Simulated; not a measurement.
RbCl built on the CsCl prototype at its r2SCAN geometry, run at 4 levels of theory. Note: simulated data, non-magnetic, for a generated structure that need not be the stable one.

The r2SCAN input:
```yaml
crystal:
  lattice:
    - [3.9324528238, 0.0, 0.0]
    - [0.0, 3.9324528238, 0.0]
    - [0.0, 0.0, 3.9324528238]
  atoms:
    - { symbol: Rb, position: [0.0, 0.0, 0.0] }
    - { symbol: Cl, position: [0.5, 0.5, 0.5] }
kpoints:
  mp_grid: { grid: [6, 6, 6] }
  band_path:
    path: [[0.0, 0.0, 0.0], [0.0, 0.5, 0.0], [0.5, 0.5, 0.0], [0.5, 0.5, 0.5]]
    npoints: 1
hamiltonian:
  xc: r2scan
scf:
  occupations: { method: fixed }
  n_extra_bands: 4
output:
  forces: true
  stress: true
  eigenvalues: true
```

Main results, then, where recorded, the levels near the gap in eV from the Fermi energy (columns number the bands from 0), one row a point of the path (Γ, X, M, R):
```
Crystal: 2 atoms, lattice volume = 60.812 Å³
Symmetry: 48 space group operations
Space group: Pm-3m (ITA 221)
```
```
Basis set: ecut = 500 eV, 1551 PW (Γ)
Bands: 12, of which v1, the nominal top of the filled ones, is band 8 counted from 1 (7 counted from 0)
k-points: 20 of 216
Free energy (F): -4365.922819 eV
Fermi energy:    2.243558 eV
--- Stress (GPa, compression-positive) ---
        0.002793       0.000000       0.000000
        0.000000       0.002793       0.000000
        0.000000       0.000000       0.002793
  P = ⅓ Tr σ = 0.0028 GPa (0.028 kbar)
```
```tsv
band_4	band_5	band_6	band_7	band_8	band_9	band_10
-8.687	-0.092	-0.092	-0.092	5.761	6.789	6.789
-8.616	-1.510	-0.199	-0.199	8.180	8.917	9.109
-8.569	-0.851	-0.851	0.000	6.850	7.644	9.578
-9.009	-1.229	-1.229	-1.229	10.373	10.373	10.373
```

The r2SCAN gap is indirect, 5.76 eV (M to Γ), below the direct gap of 5.85 eV at Γ.

Q: In the first input these blocks are replaced (the band path and keys that only write files left aside):
```yaml
crystal:
  host: atoms
kpoints:
  mp_grid: { grid: [4, 4, 4] }
hamiltonian:
  xc:
    exchange: pbe
    correlation: pbe
    exx: { coeff: inverse_dielectric }
```
What comes out?

A:
```
ε∞ on k-mesh 4×4×4 of a primitive cell: xx 2.6500, yy 2.6500, zz 2.6500; 3/Tr ε∞, of that cell with its empty space = 0.37736262609699
Basis set: ecut = 420 eV, 1213 PW (Γ)
Bands: 12, of which v1, the nominal top of the filled ones, is band 8 counted from 1 (7 counted from 0)
k-points: 10 of 64
hybrid outer 1: dexx = +8.333e-3 eV, tail = 1.70e-5 eV
hybrid outer 2: dexx = +5.078e-7 eV, tail = 1.69e-8 eV, Δε = 2.34e-3 eV
Free energy (F): -4355.683629 eV
Fermi energy:    0.575625 eV
--- Stress (GPa, compression-positive) ---
        0.224065       0.000000       0.000000
        0.000000       0.224065       0.000000
        0.000000       0.000000       0.224065
  P = ⅓ Tr σ = 0.2241 GPa (2.241 kbar)
```
```tsv
band_4	band_5	band_6	band_7	band_8	band_9	band_10
-9.122	-0.101	-0.101	-0.101	8.125	9.408	9.408
-9.039	-1.671	-0.218	-0.218	10.913	11.546	11.623
-8.988	-0.945	-0.945	0.000	9.390	10.198	12.292
-9.464	-1.360	-1.360	-1.360	12.983	12.983	12.983
```
DDH-PBE0 gives an indirect gap of 8.12 eV, from M to Γ; the least direct gap is 8.23 eV at Γ. The mean stress, +0.2 GPa, is small, and the program warns that its thresholds are loose for a hybrid's stress.

Q: Another run on the same cell gave
```
Basis set: ecut = 500 eV, 1551 PW (Γ)
Bands: 12, of which v1, the nominal top of the filled ones, is band 8 counted from 1 (7 counted from 0)
k-points: 10 of 64
hybrid outer 1: dexx = +7.024e-4 eV, tail = 2.46e-6 eV
hybrid outer 2: dexx = +3.070e-8 eV, tail = 5.75e-9 eV, Δε = 9.82e-4 eV
Free energy (F): -4365.509814 eV
Fermi energy:    1.027982 eV
--- Stress (GPa, compression-positive) ---
       -0.178257       0.000000       0.000000
        0.000000      -0.178257       0.000000
        0.000000       0.000000      -0.178257
  P = ⅓ Tr σ = -0.1783 GPa (-1.783 kbar)
```
```tsv
band_4	band_5	band_6	band_7	band_8	band_9	band_10
-9.046	-0.098	-0.098	-0.098	7.489	8.643	8.643
-8.967	-1.629	-0.213	-0.213	10.125	10.840	10.946
-8.917	-0.924	-0.924	0.000	8.672	9.505	11.571
-9.385	-1.328	-1.328	-1.328	12.271	12.271	12.271
```
Which level of theory and mesh gave it?

A: It is r2SCAN0, judged by the exchange loop and the size of the gap (a near hybrid could fit too), on 4×4×4; the blocks that differ from the first input, but for the band path:
```yaml
kpoints:
  mp_grid: { grid: [4, 4, 4] }
hamiltonian:
  xc: r2scan0
```
With r2SCAN0 the valence top lies at M and the conduction bottom at Γ, 7.49 eV higher; the smallest vertical gap, at Γ, is 7.59 eV. The mean stress, -0.2 GPa, is small, and the program warns that its thresholds are loose for a hybrid's stress.

Hartree-Fock. Against the first input these blocks differ (the band path and keys that only write files left aside):
```yaml
kpoints:
  mp_grid: { grid: [4, 4, 4] }
hamiltonian:
  xc: hf
```

```
Basis set: ecut = 420 eV, 1213 PW (Γ)
Bands: 12, of which v1, the nominal top of the filled ones, is band 8 counted from 1 (7 counted from 0)
k-points: 10 of 64
hybrid outer 1: dexx = +1.182e-1 eV, tail = 6.36e-4 eV
hybrid outer 2: dexx = +4.969e-5 eV, tail = 3.25e-6 eV, Δε = 1.68e-2 eV
hybrid outer 3: dexx = +3.220e-7 eV, tail = 3.84e-8 eV, Δε = 1.27e-3 eV, ΔF = 5.78e-30 eV/Å
Free energy (F): -4296.412680 eV
Fermi energy:    -1.671911 eV
--- Stress (GPa, compression-positive) ---
        2.885023       0.000000       0.000000
        0.000000       2.885023       0.000000
        0.000000       0.000000       2.885023
  P = ⅓ Tr σ = 2.8850 GPa (28.850 kbar)
```
```tsv
band_4	band_5	band_6	band_7	band_8	band_9	band_10
-10.017	-0.105	-0.105	-0.105	13.564	14.757	14.757
-9.914	-1.845	-0.236	-0.236	16.467	17.231	17.253
-9.858	-1.072	-1.072	0.000	14.781	15.713	18.022
-10.386	-1.537	-1.537	-1.537	18.617	18.617	18.617
```

The Hartree-Fock gap is indirect, 13.56 eV (M to Γ), below the direct gap of 13.67 eV at Γ. The mean pressure is +2.9 GPa (compression positive), so Hartree-Fock would enlarge the cell's volume. (The program warns that its thresholds are loose for a hybrid's stress.)

Small level splittings and stresses of the hybrids carry the error of their coarser meshes.

Totals of different functionals can't be compared.

The meshes of the hybrids are coarse, so their gaps aren't converged to the digits shown.

Time and hardware: 8 timed runs behind this (inputs of 2 atoms) took 1.6 to 23 s of wall time each (median 9.2 s), on 2 threads (processor not recorded). Among them: PBE band structure, 1.6 s; r2SCAN single point, 2.7 s; PBE relaxation, 4.4 s; r2SCAN relaxation, 9.3 s; r2SCAN0 single point, 23 s. The times give a sense of scale, and aren't a controlled comparison. The program was a development build.
